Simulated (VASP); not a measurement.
Crystal: MoSe2.

```xyz
3
Lattice="0.0000 3.1517 3.1517 3.1517 0.0000 3.1517 3.1517 3.1517 0.0000" Properties=species:S:1:pos:R:3 pbc="T T T"
Mo    0.0000    0.0000    0.0000
Se    1.5759    1.5759    1.5759
Se    4.7276    4.7276    4.7276
```

Measurements of this composition are mostly on another form, of space group No. 194.

Base run:

- Program: VASP 6.6.1
- Functional: PBEsol
- Potentials or basis: VASP PAW PBE potentials, release 64 (Mo_sv, Se)
- Cutoff: 520 eV
- k mesh: 5 × 5 × 5
- Occupations: gaussian, width 0.05 eV
- Spin: collinear spin, ferromagnetic start
- Starting moments: [1.0, 0.0, 0.0] μB
- Fixed moment: 1 μB
- Hubbard terms: Mo d U = 8 eV

Its results: pressure 2.4 GPa; net moment 1.00 μB per cell; site moments Mo +1.33; Se -0.14 μB.

**Question.** The run is repeated on the same cell with these changes: fixed moment from 1 μB to none; further incar settings from ALGO = Fast; EDIFF = 1e-07 to ALGO = Normal; EDIFF = 1e-07; NBANDS = 24. What comes out?

**Answer.** Pressure 6.2 GPa; net moment 2.21 μB per cell; site moments Mo +2.93; Se -0.35 μB.

Caveats: the PAW data sets were made with another functional, which shifts forces and pressure a little; the total moment is fixed, so each spin has its own Fermi level (some runs).

Cost: of two timed runs behind this (PBEsol+U single point; inputs of 3 atoms), the shorter took 22 s of wall time and the longer 23 s, on one MPI rank of Intel Xeon 6975P-C (Granite Rapids). Launch command: `mpirun -np 1 vasp_std > vasp.out`. The hosts were shared with other jobs.
